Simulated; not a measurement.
Level of theory: DFT PBE, scalar-relativistic, plane waves, PAW. All cells share a 420 eV cutoff and Γ-centred k meshes spaced about 0.3 Å⁻¹ or finer (0.25 for metals, 2π included). Collinear spin where magnetic atoms keep a moment.

These are static total energies at zero pressure.

Two forms of CdCuO₅ were relaxed alike.

A. (ferromagnetic moments up to 0.5 μB)

```
CELL_PARAMETERS angstrom
3.28141 0.00000 0.00000
-1.64070 2.84178 0.00000
0.00000 0.00000 10.36697
ATOMIC_POSITIONS crystal
Cd 0.33333 0.66667 0.02107
Cu 0.00000 0.00000 0.38924
O 0.66667 0.33333 0.13817
O 0.66667 0.33333 0.27792
O 0.33333 0.66667 0.44937
O 0.00000 0.00000 0.76222
O 0.00000 0.00000 0.88901
```

B. (no moments)

```
CELL_PARAMETERS angstrom
3.11288 0.00000 0.00000
0.00000 3.11288 0.00000
0.00000 0.00000 8.82186
ATOMIC_POSITIONS crystal
Cd 0.00000 0.00000 0.00230
Cu 0.50000 0.50000 0.27538
O 0.50000 0.50000 0.04843
O 0.50000 0.50000 0.47820
O 0.00000 0.00000 0.56113
O 0.00000 0.00000 0.69922
O 0.00000 0.00000 0.26534
```

Task: Which is lower in energy, and by how much?

Result: A is lower, by 46 meV/atom. A has space group P3m1 (No. 156), 13.8 Å³/atom and no gap on its mesh; B has space group P4mm (No. 99), 12.2 Å³/atom and no gap. Counting O atoms around Cd and Cu (those within 1.25 times the shortest such distance or 1.15 times the sum of covalent radii, 1.27 where that leaves under three; a plus sign parts nearer from farther groups), A has Cd 6, Cu 3+3 and B has Cd 5+1, Cu 1+1+4. A and B both hold O–O pairs. Their magnetic states differ too, which can make part of the margin. Both come from trial cells of a structure search, whose lowest cell (Cmmm, 21.0 Å³/atom) lies 47 meV/atom below the lower of the two.

Weakly bound directions are ill-defined at this level, which has no dispersion term (P3m1, P4mm), and this can change margins and order among such cells. No Hubbard U is applied to the open shell of Cu. In P4mm an odd number of electrons in the primitive cell allows no gap without spin; a larger cell or a magnetic state could open one. Another magnetic order may lie lower. Trial moments fell under 0.15 μB along the way in P4mm; another start might hold them. In such compounds a missing gap is often an artefact of a semilocal functional without U, since the open shell pins the Fermi level. Cells relaxed within their symmetry can be saddle points. Some structure types and database cells were kept out of the candidates from the start, so a known form may be missing.

Time and hardware: 4 of the runs behind this (PBE cell relaxation; inputs of 7 atoms) needed 44 s to 12 min of wall time each, on one thread of Intel Xeon 6975P-C (Granite Rapids). Launch command: `dft run input.yaml --threads 1 --pin off --max-ram 2560MiB --backend cpu --events-out ev --progress --plain --runs-dir out`. The hosts were shared, and the program was a development build.
